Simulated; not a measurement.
An input:

```yaml
crystal:
  lattice:
    - [2.8490292074, 0.0, 0.0]
    - [-1.4245146037, 2.4673316698, 0.0]
    - [0.0, 0.0, 4.5951987704]
  atoms:
    - { symbol: Re, position: [0.3333333333, 0.6666666667, 0.25] }
    - { symbol: Re, position: [0.6666666667, 0.3333333333, 0.75] }
hamiltonian:
  xc: pbe
  pseudopotentials:
    kind: paw
    paw:
      Re: "pseudopotentials/Re.paw"
basis:
  ecutwfc: 420
  fft_grid_basis: typed
kpoints:
  mp_grid: { grid: [21, 21, 12], shift: [0, 0, 0] }
magnetization:
  spin_polarized: false
scf:
  occupations: { method: fermi_dirac, width: 0.1 }
output:
  stress: true
```

and its output:

```
Engine: dft, x86_64-unknown-linux-gnu
Pseudopotentials: kind: paw
Pseudopotential: Re, paw, valence charge 15, recommended cutoff 420 eV (normal) 
Functional definition: PBE
  parameter kappa = 0.804
  parameter beta = 0.06672455060314922
  exchange = pbe_x(kappa = kappa, mu = beta*pi^2/3)
  correlation = pbe_c(beta = beta)
Crystal: 2 atoms, lattice volume = 32.302 Å³
Basis set: ecut = 420 eV, 615 PW (Γ)
Bands: 19, of which v1, the nominal top of the filled ones, is band 15 counted from 1 (14 counted from 0)
Symmetry: 24 space group operations
Space group: P63/mmc (ITA 194), of the structure as read, at distance tolerance 3.2e-5 Å
k-points: 336 of 5292
Non-local potential: Re, projectors of the file, l = 0: 3, l = 1: 2, l = 2: 2, l = 3: 1
PAW form: soft (Blöchl's): semilocal exchange-correlation on the pseudo side does not see the compensation charge
PAW one-centre angular grid: Re, 590 points (default); XC on 64 Gauss nodes
Initial density: superposition of atomic densities (neutral atoms: chi_scale 0, normalization atom), corrected by the library's trained network
Initial wavefunctions: pseudopotential atomic-orbital guess
Functional: x = pbe(κ = 0.804, μ = 0.2195149727645171), c = pbe(β = 0.06672455060314922)
SCF iter   1: F=—  HF=-21735.987866 eV  |F-HF|=—  |Δ(HF+E_count)|=         —  Δρ=7.06e-3  dr2=5.59e-3  ethr=1.77e-3  ⟨swp⟩=5.0  Hψ=27196  notcnv=0
SCF iter   2: F=—  HF=-21735.991018 eV  |F-HF|=—  |Δ(HF+E_count)|=   3.15e-3  Δρ=4.25e-3  dr2=2.14e-3  ethr=1.86e-5  ⟨swp⟩=1.7  Hψ=10335  notcnv=0
SCF iter   3: F=—  HF=-21735.992283 eV  |F-HF|=—  |Δ(HF+E_count)|=   1.27e-3  Δρ=2.57e-4  dr2=6.83e-6  ethr=7.14e-6  ⟨swp⟩=2.2  Hψ=8441  notcnv=0
SCF iter   4: F=—  HF=-21735.992284 eV  |F-HF|=—  |Δ(HF+E_count)|=   1.79e-7  Δρ=5.55e-5  dr2=4.33e-7  ethr=2.28e-8  ⟨swp⟩=2.1  Hψ=10954  notcnv=0
iter 5 did not close the SCF: its close was put off for the readings that it lacked (scf_convergence_deferred on its scf_iter line)
SCF iter   5: F=-21735.992284 eV  HF=-21735.992284 eV  |F-HF|=8.76e-9  |Δ(HF+E_count)|=   3.19e-8  Δρ=1.00e-5  dr2=2.12e-8  ethr=1.44e-9  ⟨swp⟩=2.8  Hψ=11542  notcnv=0
SCF iter   6: F=-21735.992284 eV  HF=-21735.992284 eV  |F-HF|=5.82e-11  |Δ(HF+E_count)|=   3.54e-9  Δρ=3.31e-6  dr2=1.13e-9  ethr=7.08e-11  ⟨swp⟩=1.9  Hψ=21035  notcnv=0
SCF 1 converged in 6 iterations: F = -21735.992284 eV  dr2 = 1.13e-9
SCF converged after 6 iterations
Free energy (F): -21735.992284 eV
Harris-Foulkes:  -21735.992284 eV  (|F-HF|=5.82e-11)
Internal energy: -21735.930704 eV  (E = F + TS)
E sigma→0 (E₀):  -21735.961494 eV
Entropy (-TS):   -0.061580 eV (-30.790 meV/atom)
Fermi energy:    21.494417 eV
--- Per-component energies (eV) ---
  E_band       = -214.321716
  E_kinetic    = 1071.997332
  E_local      = -1669.224791  (includes V_loc(G=0)·N_el)
  E_nonlocal   = 97.429751
  E_hartree    = 587.530188
  E_xc         = -804.439543
  E_vxc        = -603.580117  (∫ρ·V_xc dr)
  E_paw        = -17317.430280  (= ΣΔE_a)
  E_vpaw       = -286.003746  (= ΣTr[D̂ρ^β])
  E_aug_tail   = -0.000126  (compensation charges beyond the density's cutoff)
  E_ewald      = -3701.793235
  E_smearing   = -0.061580  (= −TS)
  E_closure    = 0.000000  (closes the sum)
  Σ components = -21735.992284   (vs F -21735.992284, Δ=0.00e0)
--- Stress (GPa, compression-positive) ---
      -23.450985       0.000000       0.000000
       -0.000000     -23.450985       0.000000
        0.000000       0.000000     -23.624810
  P = ⅓ Tr σ = -23.5089 GPa (-235.089 kbar)
```

The PBE equation of state behind this (2 atoms in its input) took 10 s of wall time on one thread (processor not recorded). The program was a development build.
